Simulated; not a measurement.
Fluorite MgBr2, relaxed with r2SCAN in a PAW code: it is cubic, Fm-3m (No. 225); a = 6.803 Å in the conventional setting, 26.23 Å³ an atom. Mg is surrounded by 8 Br at 2.95 Å; Br is surrounded by 4 Mg at 2.95 Å. It was then strained (isotropic on every length). Unstrained, HSE06 gives 2.839 eV (X → Γ, 4×4×4 mesh), and the band edges keep their places in every row. Stress is positive in compression. Simulation only: spin-unpolarised, and no claim that this is the phase found in nature.

```csv
strain (%),ln(V/V₀),"ΔE_g, HSE06 (eV)","Δpressure, r2SCAN (GPa)"
-3.92,-0.1200,+0.425,+6.63
-2.93,-0.0892,+0.310,+4.61
+0.5,+0.0150,-0.049,-0.61
+3.0,+0.0887,-0.277,-3.08
```

(1) Fit ΔE_g = a x + b x² to these rows by least squares, with x = ln(V/V₀).

(2) Fit the change of pressure in the same way.

(3) Predict the withheld row at +1.65 % (x = +0.0491).

## Answers

(1) The normal equations take Σx² = 3.045e-02, Σx³ = -1.736e-03, Σx⁴ = 3.326e-04, ΣxΔE = -1.040e-01 and Σx²ΔE = 6.396e-03, and give a = -3.30 eV, b = +2.0 eV; the largest residual is 0.000 eV. a is the volume deformation potential of this gap.

(2) Δpressure = -43.3 x + (98) x² GPa. So B₀ = 43.3 GPa and B′ ≈ 2 × 98/43.3 = 4.5; two terms over so wide a range bias B₀ by a few per cent and B′ by more; the gap's pressure coefficient at zero is −a/B₀ = +76 meV/GPa, with HSE06's a and r2SCAN's B₀.

(3) ΔE_g ≈ -3.30 × (+0.0491) + (2.0) × (+0.0491)² = -0.157 eV, and Δpressure ≈ -1.89 GPa. The runs give -0.157 eV and -1.86 GPa, off by 0.000 eV and +0.03 GPa.

Spin-orbit coupling is left out.

The meshes of the hybrids are coarse, so their gaps aren't converged to the digits shown.

Wall-clock times with 3 atoms in the input: r2SCAN single point (6 runs), 1.2 to 4.2 s each; HSE06 single point (6 runs), 9.7 to 37 s each. They ran on 2 to 4 threads of Arm Neoverse V2 (where recorded). This isn't a like-for-like benchmark. Some hosts were shared, so the times are rough. The program was a development build.
